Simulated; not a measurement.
## What a trial cell of Ca3C relaxes into

Level of theory: DFT PBE, scalar-relativistic, plane waves, PAW. Cutoff 420 eV, Γ-centred k mesh, Gaussian smearing, no spin polarisation in the final step.

This is the end of a relaxation of cell and atoms.

```
Ca C
1.0
     3.32319    1.91864    6.00508
    -3.32319    1.91864    6.00508
     0.00000   -3.83729    6.00508
Ca C
6 2
Cartesian
  -0.8410 -1.9186 7.5064
  2.0821 0.2310 7.5064
  -1.2411 1.6876 7.5064
  0.8410 1.9186 10.5089
  -2.0821 -0.2310 10.5089
  1.2411 -1.6876 10.5089
  0.0000 0.0000 9.0076
  0.0000 0.0000 0.0000
```

The zero of energy is the elements' standard structures at the same level; no fitted shifts are applied.

(1) What space group does it have?

(2) What is its formation energy per atom?

(3) Is it a metal?

Results:

(1) R-3c (No. 167). Conventional cell: a = 6.646 Å, c = 18.015 Å. Around Ca lie 2 C at 2.58 Å; around C lie 6 Ca at 2.58 Å.

(2) 0.20 eV/atom.

(3) Yes, bands cross the Fermi level on the 6×6×6 mesh.

The final run used a 6×6×6 mesh on its 8-atom cell and 0.10 eV smearing. The k mesh leaves about 4 meV/atom of noise in metals. The cell came from a trial start, so Ca3C may not exist in this structure.

Cost: 4 runs of about 1.9 core-minutes in all, on Intel Xeon Platinum 8488C (Sapphire Rapids) (shared hosts).